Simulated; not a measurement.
**What DFT gives for Li3As**

```
Li As
1.0
     4.33925    0.00000    0.00000
    -2.16962    3.75790    0.00000
     0.00000    0.00000    7.75433
Li As
6 2
Cartesian
  0.0000 0.0000 1.9386
  0.0000 0.0000 5.8157
  -0.0002 2.5054 4.5278
  2.1694 1.2525 0.6506
  -0.0002 2.5054 7.1037
  2.1696 1.2529 3.2266
  -0.0002 2.5054 1.9386
  2.1694 1.2525 5.8157
```

Single point with PBE, no spin polarisation. Cutoff 420 eV, PAW datasets, 7×7×4 Γ-centred k mesh, fermi-dirac filling (width 0.0725 eV).

Problem. Are the atoms at rest?

Solution. Nearly at rest: the largest force is 0.032 eV/Å.

Problem. Is the cell too large or too small?

Solution. The pressure is 0.6 GPa (compression positive), so with the atoms held at these fractions the cell would first expand.

Problem. Metal or insulator? Give the gap.

Solution. The gap is 0.61 eV, indirect (the least direct gap found is 1.82 eV). A semilocal functional usually gives too small a gap.

Problem. Describe some of the short contacts.

Solution. Li–As at 2.50 Å: least valence density 0.14 e/Å³ and ELF 0.07 there, a closed-shell (ionic or weak) contact. Li–Li at 2.58 Å: least valence density 0.06 e/Å³ and ELF 0.10 there, a closed-shell (ionic or weak) contact. Both are smooth PAW fields, read partly inside the augmentation spheres.

Origin: a known structure type with other elements, at an estimated volume, so it need not be a known compound. Caveats: the mesh misses a band edge that the path finds.

The run behind this (8 atoms in its input) took 80 s of wall time on one thread (processor not recorded). The program was a development build.
